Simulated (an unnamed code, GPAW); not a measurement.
# Geometry or basis: what sets the conductance of a Na chain with two Fe atoms in line, part 3 of 4

How well does a Na chain with two Fe atoms in line conduct once its atoms have relaxed, and how much do cheaper levels lose?

GPAW 26.7.0 and the unnamed code; unnamed-code plane waves; relaxation of the junction with the lead ends held; PAW set soft_1 (the session's first sound run).

So far, conductance (G₀): step 3 (plane-wave reference (PBE)) 0.332. Also conductance of the perfect lead (G₀): step 3 1.000.

### Step 4. GPAW, dzp

Localised orbitals split the wire into layers that couple to their neighbours alone, which is what the Green's function method needs; double zeta with polarisation is the usual level for numbers.

This step: GPAW LCAO, PAW setups; Landauer transmission from Green's functions with principal layers (ASE), zero bias (GPAW 26.7.0).

Contents of run.py:

```python
import json
import numpy as np
from ase import Atoms
from ase.transport.calculators import TransportCalculator
from gpaw import GPAW, FermiDirac
from gpaw.lcao.tools import get_lcao_hamiltonian
from scipy.linalg import eigh

# The junction with lead layers at both ends, along the third cell vector
device = Atoms(
    ['Na', 'Na', 'Na', 'Na', 'Na', 'Na', 'Na', 'Fe', 'Fe', 'Na', 'Na', 'Na', 'Na', 'Na', 'Na', 'Na'],
    positions=[
        [4.50000, 4.50000, 1.65000],
        [4.50000, 4.50000, 4.95000],
        [4.50000, 4.50000, 8.25000],
        [4.50000, 4.50000, 11.55000],
        [4.50000, 4.50000, 14.85000],
        [4.26063, 4.36449, 19.47745],
        [6.22048, 5.37783, 22.48151],
        [3.74739, 4.09644, 22.57855],
        [4.19587, 4.37400, 24.59613],
        [4.46503, 4.51037, 27.81532],
        [4.49951, 4.52325, 31.48448],
        [4.50000, 4.50000, 35.70800],
        [4.50000, 4.50000, 39.00800],
        [4.50000, 4.50000, 42.30800],
        [4.50000, 4.50000, 45.60800],
        [4.50000, 4.50000, 48.90800]],
    cell=[[9.0, 0.0, 0.0], [0.0, 9.0, 0.0], [0.0, 0.0, 50.558]],
    pbc=True,
    magmoms=[0.0, 0.0, 0.0, 0.0, 0.0, 0.0, 0.0, 3.0, 3.0, 0.0, 0.0, 0.0, 0.0, 0.0, 0.0, 0.0])

# One principal layer of the lead: the first 4 atoms of the device
lead = Atoms(
    ['Na', 'Na', 'Na', 'Na'],
    positions=[
        [4.50000, 4.50000, 1.65000],
        [4.50000, 4.50000, 4.95000],
        [4.50000, 4.50000, 8.25000],
        [4.50000, 4.50000, 11.55000]],
    cell=[[9.0, 0.0, 0.0], [0.0, 9.0, 0.0], [0.0, 0.0, 13.2]],
    pbc=True,
    magmoms=[0.0, 0.0, 0.0, 0.0])

settings = dict(mode='lcao', basis='dzp', xc='PBE', h=0.18,
                occupations=FermiDirac(0.1), maxiter=250,
                mixer=dict(beta=0.05, nmaxold=8, weight=100.0),
                convergence=dict(density=0.0001))
energies = np.arange(-2, 2 + 1e-9, 0.025)
eta = 0.0001
n1, n2 = 1, 1
# k and -k transmit alike, so half of the mesh across the current serves
mesh = [(i, j) for i in range(n1) for j in range(n2) if (i, j) <= (-i % n1, -j % n2)]
weights = np.array([1 if (i, j) == (-i % n1, -j % n2) else 2 for i, j in mesh]) / (n1 * n2)

# [... helper functions left out ...]
fermi_lead = ground_state(lead, (1, 1, 9), 'lead.txt')
fermi_device = ground_state(device, (1, 1, 2), 'device.txt')
# [... loop over the mesh left out, but for ...]
        # Shift the lead onto the potential of the device's first layer
        shift = ((H[:, 0, 0] - H0[:, 0, 0]) / S0[0, 0]).real.mean()
# [...]
kT = 8.617333e-5 * 300
bias = [0.1, 0.2, 0.5, 1.0, 1.5, 2.0]
# [... integrals and printing left out ...]
```

On the command line:

```
OMP_NUM_THREADS=1 OPENBLAS_NUM_THREADS=1 python run.py
```

Numbers of over 12 decimals in the logs are rounded to 6 here.

The program printed:

```text
basis functions: device 268, principal layer 68
Fermi level: lead -2.4843 eV, device -2.3348 eV; lead shifted by -0.0014 eV
largest coupling past the next layer 4.16e-12 eV, largest misfit of the first layer 0.054 eV
  E-E_F (eV)   T up        T down      channels up  channels down
    -2.000    6.2700e-12  5.2486e-12    0.0000    0.0000
    -1.975    6.2571e-12  5.2255e-12    0.0000    0.0000
    -1.950    6.2455e-12  5.2024e-12    0.0000    0.0000
    -1.925    6.2355e-12  5.1792e-12    0.0000    0.0000
    -1.900    6.2272e-12  5.1560e-12    0.0000    0.0000
    -1.875    6.2212e-12  5.1326e-12    0.0000    0.0000
    -1.850    6.2177e-12  5.1092e-12    0.0000    0.0000
    -1.825    6.2176e-12  5.0856e-12    0.0000    0.0000
    -1.800    6.2215e-12  5.0620e-12    0.0000    0.0000
    -1.775    6.2307e-12  5.0383e-12    0.0000    0.0000
    -1.750    6.2469e-12  5.0145e-12    0.0000    0.0000
    -1.725    6.2724e-12  4.9907e-12    0.0000    0.0000
    -1.700    6.3109e-12  4.9668e-12    0.0000    0.0000
    -1.675    6.3684e-12  4.9429e-12    0.0000    0.0000
    -1.650    6.4548e-12  4.9189e-12    0.0000    0.0000
    -1.625    6.5889e-12  4.8951e-12    0.0000    0.0000
[...]
1.825    1.1475e+00  3.7822e-01    3.0000    3.0000
     1.850    1.1981e+00  7.4403e-01    3.0000    3.0000
     1.875    1.2077e+00  9.0843e-01    3.0000    3.0000
     1.900    1.2091e+00  9.8346e-01    3.0000    3.0000
     1.925    1.2071e+00  1.0220e+00    3.0000    3.0000
     1.950    1.2023e+00  1.0377e+00    3.0000    3.0000
     1.975    1.1966e+00  1.0324e+00    3.0000    3.0000
     2.000    1.1957e+00  1.0083e+00    3.0000    3.0000
conductance at 300 K: 0.584 G0 a cell; thermopower -5.875 uV/K
current from the zero-bias T(E) at 0.1 V: 4.4916 uA
current from the zero-bias T(E) at 0.2 V: 8.7687 uA
current from the zero-bias T(E) at 0.5 V: 19.807 uA
current from the zero-bias T(E) at 1.0 V: 39.572 uA
current from the zero-bias T(E) at 1.5 V: 54.511 uA
current from the zero-bias T(E) at 2.0 V: 72.61 uA
```

This step gave:

| Item | Value |
| --- | --- |
| conductance | 0.5840 G₀ |
| thermopower | -5.875 μV/K |
| largest coupling past the next principal layer | 4.16e-12 eV |
| largest misfit of the first principal layer | 0.05380 eV |
| shift that aligns the lead | -0.001350 eV |
| basis functions of the junction | 268 |
| basis functions of a principal layer | 68 |
| transmission at the Fermi level, spin up | 0.9195 |
| transmission at the Fermi level, spin down | 0.2600 |

Each spin. Table of transmission, zone mean by energy, zero at the Fermi level:

```csv
energy (eV),"T, spin up","T, spin down"
-2.000,6.3e-12,5.2e-12
-1.800,6.2e-12,5.1e-12
-1.600,6.8e-12,4.9e-12
-1.400,4.0e-12,4.7e-12
-1.200,4.5e-12,5.0e-12
-1.000,1.8e-12,2.3e-10
-0.800,1.1e-5,2.8e-5
-0.600,0.0125,0.0251
-0.400,0.210,0.266
-0.200,0.676,0.432
0.000,0.919,0.260
0.050,0.971,0.279
0.200,0.00446,0.533
0.400,0.626,0.985
0.600,0.884,0.199
0.800,0.895,0.956
1.000,0.923,0.962
1.200,0.899,0.789
1.400,0.882,0.0208
1.550,0.943,0.520
1.600,0.924,0.833
1.700,0.658,0.970
1.800,0.992,0.435
2.000,1.20,1.01
```

Crossings of the lead's bands, unfolded to its shortest repeat. Table of open channels, zone mean by energy, zero at the Fermi level:

```csv
energy (eV),"channels, spin up","channels, spin down"
-1.000,0,0
-0.800,1,1
-0.600,1,1
-0.400,1,1
-0.200,1,1
0.000,1,1
0.200,1,1
0.400,1,1
0.600,1,1
0.800,1,1
1.000,1,1
1.200,1,1
1.400,1,1
1.600,1,1
1.800,3,3
2.000,3,3
```

Not self-consistent under bias; the bias window is split evenly. The current through one cell, from the zero-bias transmission by bias:

```csv
bias (V),"current through one cell, from the zero-bias transmission (μA)"
0.100,4.49
0.200,8.77
0.500,19.8
1.000,39.6
1.500,54.5
2.000,72.6
```

The transmission of the three most open eigenchannels by energy, zero at the Fermi level:

```csv
energy (eV),channel 1 up,channel 2 up,channel 3 up,channel 1 down,channel 2 down,channel 3 down
-0.800,1.1e-5,2.1e-8,0,2.8e-5,0,0
-0.600,0.0125,1.9e-12,0,0.0251,2.2e-12,0
-0.400,0.210,2.8e-12,0,0.266,2.8e-12,0
-0.200,0.676,2.8e-12,0,0.432,2.2e-12,0
0.000,0.919,2.5e-12,0,0.260,4.0e-12,0
0.200,0.00446,7.3e-12,0,0.533,2.6e-12,0
0.400,0.626,2.0e-12,0,0.985,2.1e-12,0
0.600,0.884,1.5e-12,0,0.199,1.8e-12,0
0.800,0.895,1.1e-12,0,0.956,1.2e-12,0
1.000,0.923,0,0,0.962,0,0
1.200,0.899,0,0,0.789,0,0
1.400,0.882,0,0,0.0208,7.3e-12,0
1.600,0.924,3.5e-11,0,0.833,1.1e-12,0
1.800,0.801,0.187,0.00486,0.424,0.00793,0.00351
2.000,0.779,0.221,0.195,0.909,0.0598,0.0394
```

Site moment by atom:

```csv
atom,site moment (μB)
Na1,0.00
Na2,0.00
Na3,0.00
Na4,0.00
Na5,0.00
Na6,0.00
Na7,-0.02
Fe8,2.96
Fe9,3.00
Na10,-0.01
Na11,0.00
Na12,0.00
Na13,0.00
Na14,0.00
Na15,0.00
Na16,0.00
```

At the Fermi level T is 0.590 against 0.323 in plane waves. Couplings past the next layer reach 4.2e-12 eV, small enough to drop; the matrix elements of the cell's first layer differ from the bulk lead's by up to 0.054 eV. That layer keeps its own values in the calculation, and only beyond it is the lead taken as perfect. The Fermi levels of lead and junction count from different zeros of potential, one for each periodic cell; with both set to zero, the small remaining shift is what aligns them. By hand: G = 0.5840 × 77.48 μS = 45.2 μS, a resistance of 22.1 kΩ; at 0.1 V a linear junction would pass 4.52 μA, and the integral over the bias window gives 4.49 μA. Mott's formula, S = -(π²/3)(k_B²T/e) d ln T/dE, has the prefactor 7.33 μV/K·eV at 300 K; T = 0.5762 at -0.025 eV and 0.6074 at 0.025 eV give a slope of 1.05 per eV and S = -7.71 μV/K, beside -5.87 μV/K from the thermal integral, which interpolates the same grid.

### Step 5. Single-zeta polarised basis

One radial function a shell plus polarisation makes the matrices smaller; the question is what that costs.

Changes to run.py since step 4:

```diff
@@ -44,3 +44,3 @@
 
-settings = dict(mode='lcao', basis='dzp', xc='PBE', h=0.18,
+settings = dict(mode='lcao', basis='szp(dzp)', xc='PBE', h=0.18,
                 occupations=FermiDirac(0.1), maxiter=250,
```

The program printed:

```text
basis functions: device 158, principal layer 40
Fermi level: lead -2.5058 eV, device -2.3334 eV; lead shifted by -0.0003 eV
largest coupling past the next layer 4.06e-12 eV, largest misfit of the first layer 0.048 eV
  E-E_F (eV)   T up        T down      channels up  channels down
    -2.000    2.8643e-12  1.8261e-12    0.0000    0.0000
    -1.975    3.0871e-12  1.8095e-12    0.0000    0.0000
    -1.950    3.5399e-12  1.7934e-12    0.0000    0.0000
[...]
1.975    1.3681e+00  3.5536e-01    3.0000    3.0000
     2.000    1.5582e+00  5.4607e-01    3.0000    3.0000
conductance at 300 K: 0.38541 G0 a cell; thermopower 38.34 uV/K
current from the zero-bias T(E) at 0.1 V: 3.1416 uA
current from the zero-bias T(E) at 0.2 V: 6.9376 uA
current from the zero-bias T(E) at 0.5 V: 21.63 uA
current from the zero-bias T(E) at 1.0 V: 47.119 uA
current from the zero-bias T(E) at 1.5 V: 61.453 uA
current from the zero-bias T(E) at 2.0 V: 79.588 uA
```

Numbers from this step:

* conductance: 0.3854 G₀
* thermopower: 38.34 μV/K
* largest coupling past the next principal layer: 4.06e-12 eV
* largest misfit of the first principal layer: 0.04780 eV
* shift that aligns the lead: -2.55e-4 eV
* basis functions of the junction: 158
* basis functions of a principal layer: 40
* transmission at the Fermi level, spin up: 0.09149
* transmission at the Fermi level, spin down: 0.5087

Each spin. The transmission, zone mean by energy, zero at the Fermi level:

```csv
energy (eV),"T, spin up","T, spin down"
-2.000,2.9e-12,1.8e-12
-1.800,1.1e-12,1.7e-12
-1.600,1.5e-12,1.7e-12
-1.400,1.7e-12,2.7e-12
-1.200,3.1e-12,1.1e-12
-1.000,0,0
-0.800,3.5e-4,3.5e-4
-0.600,0.0173,0.0129
-0.400,0.484,0.279
-0.200,0.807,0.500
-0.100,0.976,0.465
0.000,0.0915,0.509
0.200,0.520,0.813
0.325,0.883,0.948
0.400,0.950,0.912
0.600,0.870,0.592
0.775,0.891,0.984
0.800,0.901,0.981
1.000,0.964,0.961
1.050,0.967,0.940
1.200,0.953,0.858
1.400,0.956,0.138
1.475,0.968,0.169
1.600,0.797,0.143
1.800,0.297,0.190
2.000,1.56,0.546
```

The conductance, 0.385 G₀, lies 34 % below that of the dzp run.

### Step 6. GPAW, sz: basis = "sz(dzp)"

The minimal basis is the cheapest rung: no second zeta and no polarisation.

Changes to run.py since step 5:

```diff
@@ -44,3 +44,3 @@
 
-settings = dict(mode='lcao', basis='szp(dzp)', xc='PBE', h=0.18,
+settings = dict(mode='lcao', basis='sz(dzp)', xc='PBE', h=0.18,
                 occupations=FermiDirac(0.1), maxiter=250,
```

The program printed:

```text
basis functions: device 110, principal layer 28
Fermi level: lead -2.4843 eV, device -2.2934 eV; lead shifted by -0.0005 eV
largest coupling past the next layer 4.26e-12 eV, largest misfit of the first layer 0.080 eV
  E-E_F (eV)   T up        T down      channels up  channels down
    -2.000    4.0164e-15  3.5475e-16    0.0000    0.0000
    -1.975    2.7935e-16  3.5607e-16    0.0000    0.0000
    -1.950    4.6300e-17  3.5817e-16    0.0000    0.0000
[...]
1.975    1.4882e+00  4.9573e-01    3.0000    3.0000
     2.000    1.6367e+00  6.6719e-01    3.0000    3.0000
conductance at 300 K: 0.44677 G0 a cell; thermopower 36.17 uV/K
current from the zero-bias T(E) at 0.1 V: 3.5321 uA
current from the zero-bias T(E) at 0.2 V: 7.3715 uA
current from the zero-bias T(E) at 0.5 V: 20.581 uA
current from the zero-bias T(E) at 1.0 V: 44.514 uA
current from the zero-bias T(E) at 1.5 V: 58.022 uA
current from the zero-bias T(E) at 2.0 V: 74.563 uA
```

This step gave:

* conductance: 0.4468 G₀
* thermopower: 36.17 μV/K
* largest coupling past the next principal layer: 4.26e-12 eV
* largest misfit of the first principal layer: 0.08024 eV
* shift that aligns the lead: -4.63e-4 eV
* basis functions of the junction: 110
* basis functions of a principal layer: 28
* transmission at the Fermi level, spin up: 0.2819
* transmission at the Fermi level, spin down: 0.5358

The conductance, 0.447 G₀, lies 23 % below that of the dzp run.

### Step 7. revPBE in the dzp basis: xc = "revPBE"

Back in the dzp basis, the functional changes from PBE to revPBE, to set the spread between functionals beside that between bases.

Changes to run.py since step 6:

```diff
@@ -44,3 +44,3 @@
 
-settings = dict(mode='lcao', basis='sz(dzp)', xc='PBE', h=0.18,
+settings = dict(mode='lcao', basis='dzp', xc='revPBE', h=0.18,
                 occupations=FermiDirac(0.1), maxiter=250,
```

The program printed:

```text
basis functions: device 268, principal layer 68
Fermi level: lead -2.3959 eV, device -2.2279 eV; lead shifted by -0.0014 eV
largest coupling past the next layer 5.77e-12 eV, largest misfit of the first layer 0.158 eV
  E-E_F (eV)   T up        T down      channels up  channels down
    -2.000    9.3702e-12  1.1322e-10    0.0000    0.0000
    -1.975    9.3721e-12  1.0877e-10    0.0000    0.0000
    -1.950    9.3770e-12  1.0451e-10    0.0000    0.0000
[...]
1.975    1.1503e+00  8.8437e-01    3.0000    3.0000
     2.000    1.0715e+00  9.0326e-01    3.0000    3.0000
conductance at 300 K: 0.16287 G0 a cell; thermopower -52.45 uV/K
current from the zero-bias T(E) at 0.1 V: 1.3255 uA
current from the zero-bias T(E) at 0.2 V: 2.9338 uA
current from the zero-bias T(E) at 0.5 V: 8.1586 uA
current from the zero-bias T(E) at 1.0 V: 23.511 uA
current from the zero-bias T(E) at 1.5 V: 38.055 uA
current from the zero-bias T(E) at 2.0 V: 55.813 uA
```

Numbers from this step:

```yaml
conductance: 0.1629 G₀
largest_coupling_past_the_next_principal_layer: 5.77e-12 eV
largest_misfit_of_the_first_principal_layer: 0.1578 eV
shift_that_aligns_the_lead: -0.001356 eV
basis_functions_of_the_junction: 268
basis_functions_of_a_principal_layer: 68
transmission_at_the_fermi_level_spin_up: 0.2513
transmission_at_the_fermi_level_spin_down: 0.02170
```

The conductance, 0.163 G₀, lies 72 % below that of the dzp run.

### Step 8. Without the relaxation: geometry = "as built"

The dzp basis with PBE on the structure as first built shows what the relaxation was worth.

Changes to run.py since step 7:

```diff
@@ -17,8 +17,8 @@
         [4.50000, 4.50000, 14.85000],
-        [4.26063, 4.36449, 19.47745],
-        [6.22048, 5.37783, 22.48151],
-        [3.74739, 4.09644, 22.57855],
-        [4.19587, 4.37400, 24.59613],
-        [4.46503, 4.51037, 27.81532],
-        [4.49951, 4.52325, 31.48448],
+        [4.50000, 4.50000, 18.15000],
+        [4.50000, 4.50000, 21.45000],
+        [4.50000, 4.50000, 24.14900],
+        [4.50000, 4.50000, 26.40900],
+        [4.50000, 4.50000, 29.10800],
+        [4.50000, 4.50000, 32.40800],
         [4.50000, 4.50000, 35.70800],
@@ -44,3 +44,3 @@
 
-settings = dict(mode='lcao', basis='dzp', xc='revPBE', h=0.18,
+settings = dict(mode='lcao', basis='dzp', xc='PBE', h=0.18,
                 occupations=FermiDirac(0.1), maxiter=250,
```

The program printed:

```text
basis functions: device 268, principal layer 68
Fermi level: lead -2.4843 eV, device -2.4261 eV; lead shifted by 0.0007 eV
largest coupling past the next layer 4.16e-12 eV, largest misfit of the first layer 0.039 eV
  E-E_F (eV)   T up        T down      channels up  channels down
    -2.000    3.4296e-11  2.9501e-11    0.0000    0.0000
    -1.975    3.4433e-11  2.9437e-11    0.0000    0.0000
    -1.950    3.4614e-11  2.9373e-11    0.0000    0.0000
[...]
1.975    2.1281e+00  2.4278e+00    3.0000    3.0000
     2.000    2.0831e+00  2.4034e+00    3.0000    3.0000
conductance at 300 K: 0.69067 G0 a cell; thermopower -0.3515 uV/K
current from the zero-bias T(E) at 0.1 V: 5.3482 uA
current from the zero-bias T(E) at 0.2 V: 10.678 uA
current from the zero-bias T(E) at 0.5 V: 26.362 uA
current from the zero-bias T(E) at 1.0 V: 50.423 uA
current from the zero-bias T(E) at 1.5 V: 72.145 uA
current from the zero-bias T(E) at 2.0 V: 85.476 uA
```

This step gave:

| Property | Result |
| --- | --- |
| conductance | 0.6907 G₀ |
| largest coupling past the next principal layer | 4.16e-12 eV |
| largest misfit of the first principal layer | 0.03935 eV |
| shift that aligns the lead | 7.07e-4 eV |
| transmission at the Fermi level, spin up | 0.5375 |
| transmission at the Fermi level, spin down | 0.8460 |

Each spin. Table of transmission, zone mean by energy, zero at the Fermi level:

```csv
energy (eV),"T, spin up","T, spin down"
-2.000,3.4e-11,3.0e-11
-1.800,3.9e-11,2.9e-11
-1.600,2.7e-11,2.9e-11
-1.400,3.9e-11,2.8e-11
-1.200,3.9e-11,2.9e-11
-1.000,2.0e-11,1.5e-10
-0.800,0.0600,0.196
-0.600,0.324,0.649
-0.400,0.446,0.871
-0.200,0.533,0.787
0.000,0.538,0.846
0.050,0.534,0.850
0.200,0.540,0.831
0.400,0.590,0.770
0.600,0.648,0.718
0.800,0.692,0.649
1.000,0.734,0.370
1.200,0.768,0.546
1.400,0.784,0.998
1.600,0.778,0.964
1.800,2.23,1.87
1.850,2.26,2.26
2.000,2.08,2.40
```

The conductance, 0.691 G₀, lies 18 % above that of the dzp run.

### Step 9. Cost and result by level

Times are wall times on the hardware named with each run. The runs compared:

```csv
no.,run,conductance (G₀),time,memory (GiB)
1,pw PBE,0.3323,6.5 min,6.8
2,dzp,0.5840,-,-
3,szp,0.3854,-,-
4,sz,0.4468,-,-
5,dzp revPBE,0.1629,-,-
6,asbuilt,0.6907,-,-
```

### Step 10. Comparison

The curves are compared point by point over the common energies.

This step: comparison of transmission over codes, levels and geometry; PAW set soft_1 (GPAW 26.7.0).

Ladder, by row:

```csv
step,code,T at the Fermi level (sum over the listed spins),conductance (G0),r.m.s. T(E) from the first,wall time (s),peak memory (GiB),threads
pw-pbe,unnamed code,0.6464,0.3323,0,387.8,6.771,4
dzp,GPAW,1.179,0.584,0.3725,-,-,1
szp,GPAW,0.6002,0.3854,0.5249,-,-,1
sz,GPAW,0.8177,0.4468,0.4696,-,-,1
dzp-revPBE,GPAW,0.273,0.1629,0.3981,-,-,1
asbuilt,GPAW,1.383,0.6907,0.7209,-,-,1
```

Table of transmission, zone mean, sum over the listed spins by energy, zero at the Fermi level:

```csv
energy (eV),pw-pbe,dzp,szp,sz,dzp-revPBE,asbuilt
-2.000,0,1.2e-11,4.7e-12,0,1.2e-10,6.4e-11
-1.800,0,1.1e-11,2.9e-12,0,9.2e-11,6.8e-11
-1.600,0,1.2e-11,3.2e-12,0,7.2e-11,5.5e-11
-1.400,0,8.7e-12,4.4e-12,2.1e-14,5.1e-11,6.7e-11
-1.200,0,9.5e-12,4.3e-12,0,4.2e-11,6.8e-11
-1.000,0,2.3e-10,5.5e-13,1.4e-13,8.8e-9,1.7e-10
-0.800,0.00227,3.9e-5,7.0e-4,6.9e-4,1.8e-4,0.255
-0.600,0.144,0.0376,0.0301,0.0287,0.0657,0.974
-0.400,0.607,0.475,0.762,0.820,0.574,1.32
-0.200,0.891,1.11,1.31,1.24,0.565,1.32
0.000,0.646,1.18,0.600,0.818,0.273,1.38
0.200,1.02,0.538,1.33,1.21,0.107,1.37
0.375,0.978,1.53,1.87,1.77,1.27,1.36
0.400,1.19,1.61,1.86,1.77,1.30,1.36
0.550,1.85,1.01,1.59,1.50,0.894,1.37
0.600,1.71,1.08,1.46,1.34,1.05,1.37
0.800,1.66,1.85,1.88,1.77,1.84,1.34
0.950,1.21,1.89,1.93,1.86,1.83,1.21
0.975,1.44,1.86,1.93,1.85,1.82,1.16
1.000,1.61,1.89,1.93,1.84,1.81,1.10
1.050,1.83,1.88,1.91,1.81,1.63,0.943
1.200,1.39,1.69,1.81,1.69,1.65,1.31
1.400,1.76,0.903,1.09,1.86,1.02,1.78
1.550,1.98,1.46,1.11,1.13,1.01,1.76
1.600,1.03,1.76,0.940,1.14,1.68,1.74
1.650,1.69,1.01,0.431,1.13,1.12,1.72
1.800,1.93,1.43,0.486,0.517,1.77,4.10
1.925,2.05,2.23,1.24,1.21,2.21,4.64
2.000,1.87,2.20,2.10,2.30,1.97,4.49
```

[end of part 3 of 4]

[Logs are printed without paths, hosts, clocks, repeated set-up lines and the standing remarks that a program may print on its own settings, such as how far it seeks lower states.]

[Hosts, paths, dates, database ids (printed as entryN), source tags and the programs' standing remarks are cut or masked in the printed files.]
